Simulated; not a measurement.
Theory: DFT PBE, scalar-relativistic, plane waves, PAW. All cells share a 420 eV cutoff and Γ-centred k meshes spaced about 0.3 Å⁻¹ or finer (0.25 for metals, 2π included). No spin polarisation.

Relaxed forms of Li3Si2N3:

Cell 1.

```
CELL_PARAMETERS angstrom
4.30501 -2.62841 0.00000
4.30501 2.62841 0.00000
0.00000 0.00000 8.31710
ATOMIC_POSITIONS crystal
Li 0.01579 0.26044 0.77123
Li 0.31276 0.68724 0.95943
Li 0.73956 0.98421 0.77123
Li 0.26044 0.01579 0.27123
Li 0.68724 0.31276 0.45943
Li 0.98421 0.73956 0.27123
Si 0.58269 0.13870 0.09032
Si 0.86130 0.41731 0.09032
Si 0.13870 0.58269 0.59032
Si 0.41731 0.86130 0.59032
N 0.60366 0.78902 0.10228
N 0.21098 0.39634 0.10228
N 0.81766 0.18234 0.23290
N 0.39634 0.21098 0.60228
N 0.78902 0.60366 0.60228
N 0.18234 0.81766 0.73290
```

Cell 2.

```
CELL_PARAMETERS angstrom
4.60243 0.00000 0.00000
1.58081 4.42408 0.00000
1.67894 1.63285 4.11139
ATOMIC_POSITIONS crystal
Li 0.90073 0.40813 0.39557
Li 0.28364 0.65596 0.46149
Li 0.83796 0.81255 0.82921
Si 0.26677 0.08517 0.86933
Si 0.52442 0.30863 0.09574
N 0.90180 0.35289 0.83697
N 0.54591 0.19430 0.49624
N 0.23876 0.68237 0.01545
```

Cell 3.

```
CELL_PARAMETERS angstrom
4.69490 0.00000 0.00000
0.00000 2.76737 0.00000
-1.74317 0.00000 6.80612
ATOMIC_POSITIONS crystal
Li 0.07470 0.50000 0.28718
Li 0.87854 0.00000 0.78981
Li 0.49436 0.50000 0.02205
Si 0.28246 0.50000 0.64143
Si 0.69114 0.00000 0.41634
N 0.36297 0.00000 0.81671
N 0.87759 0.50000 0.56559
N 0.33824 0.00000 0.46089
```

**Question.** Order them by Kohn–Sham gap, widest first, and say which is lowest in energy.

**Answer.** Gaps on the mesh: 1.93 eV for cell 2, 1.32 eV for cell 1, none for cell 3. Lowest in energy is cell 2; cell 1 lies 77 meV/atom higher and cell 3 lies 114 meV/atom higher. The lowest form also has the widest gap. Counting N atoms around Li and Si (those within 1.25 times the shortest such distance or 1.15 times the sum of covalent radii; a plus sign parts nearer from farther groups; a slash parts the counts of unlike sites): cell 1 (Cmc2_1, 11.8 Å³/atom) has Li 3, Si 3 and Si–Si pairs (shortest 2.40 Å); cell 2 (P1, 10.5 Å³/atom) has Li 2+1/3, Si 3 and Si–Si pairs (shortest 2.53 Å); cell 3 (Pm, 11.1 Å³/atom) has Li 2/2+1/3+1, Si 3/5.

Gaps are read on each cell's k mesh and can be smaller between its points; Kohn–Sham gaps at this level usually fall short of measured ones, and a small gap can close altogether. The zero gap of Pm may come from the functional, which often closes small gaps, or the cell may be a true semimetal. Trial moments fell under 0.15 μB along the way in Pm; another start might hold them. Cell 2 has imaginary phonons (to 101i cm⁻¹), so it is a saddle point at this level. A kick in its own cell came back all the same. With atoms moved at random, cell 1 (by 8 meV/atom) fell into a lower structure. Cell 3 had no clear such test and can be a saddle point. Some structure types and database cells were kept out of the candidates from the start, so a known form may be missing.

Wall times, where recorded: PBE single point (2 runs, 8 atoms), 22 to 26 s each on one thread; PBE cell relaxation (3 runs, 8 to 16 atoms), 1.7 to 2.9 min each on one thread; PBE phonon run, 25 min on 3 threads. They ran on Intel Xeon Platinum 8488C (Sapphire Rapids). Launch command of the longest: `dft run input.yaml --threads 3 --pin off --max-ram 7680MiB --backend cpu --events-out ev --progress --plain --runs-dir out`. This isn't a like-for-like benchmark. The hosts were shared, and the program was a development build.
